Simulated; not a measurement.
The elements of this relaxed trial crystal are hidden behind letters.

```
lattice vectors (Å)
   3.5724    0.0000    0.0000
   0.0000    3.5724    0.0000
   0.0000    0.0000    4.9215
fractional positions
X 0.0000 0.0000 0.5000
X 0.5000 0.5000 0.5000
X 0.5000 0.5000 0.0000
Z 0.0000 0.0000 0.0000
Q 0.5000 0.0000 0.2215
Q 0.0000 0.5000 0.7785
```

Level of theory: DFT PBE, scalar-relativistic, plane waves, PAW. Plane waves to 420 eV, a 10×10×6 mesh through Γ for the 6-atom cell and 0.10 eV Gaussian smearing; no spin polarisation.

- Space group: P-4m2 (No. 115)
- Conventional cell: a = 3.572 Å, c = 4.921 Å
- Volume per atom: 10.47 Å³
- Density: 3.21 g/cm³
- Energy over the elements: −0.21 eV/atom
- Gap on the 10×10×6 mesh of the 6-atom cell: 0 eV (a metal)

Energies are uncorrected and count from the elements' standard states at the same level.

Question: X is an s-block element of period 2, Z is a p-block element of period 4 and Q is a p-block element of period 2. Which elements are they?

Answer: X = Li, Z = Ge, Q = N, so the formula is Li3GeN2. Density times volume gives a mean mass of 3.21 × 10.47/1.6605 = 20.2 u per atom, and this set has 20.2 u. Li on its first site has 4 N at 2.25 Å, 2 Ge at 2.46 Å and 4 Li at 2.53 Å; Ge is surrounded by 4 N at 2.09 Å and 6 Li at 2.46–2.53 Å; N is surrounded by 2 Ge at 2.09 Å, 2 Li at 2.09 Å and 4 Li at 2.25 Å; 2 more sites not described. Other sets within the hints have nearly the same mass, so mass alone doesn't settle it; this one was computed.

An odd number of electrons in the primitive cell allows no gap without spin; a larger cell or a magnetic state could open one. A structure relaxed within its symmetry needn't be a true minimum. Another cell of the same search, in Cm, lies 166 meV/atom lower, so this cell isn't the stable form at this level.

Run times: 3 of the runs behind this (PBE cell relaxation; inputs of 6 to 12 atoms) needed 21 s to 5.5 min of wall time each, on one thread of Intel Xeon Platinum 8259CL (Skylake/Cascade Lake). Launch command: `dft run input.yaml --threads 1 --pin off --max-ram 2560MiB --backend cpu --events-out ev --progress --plain --runs-dir out`. The hosts were shared, and the program was a development build.
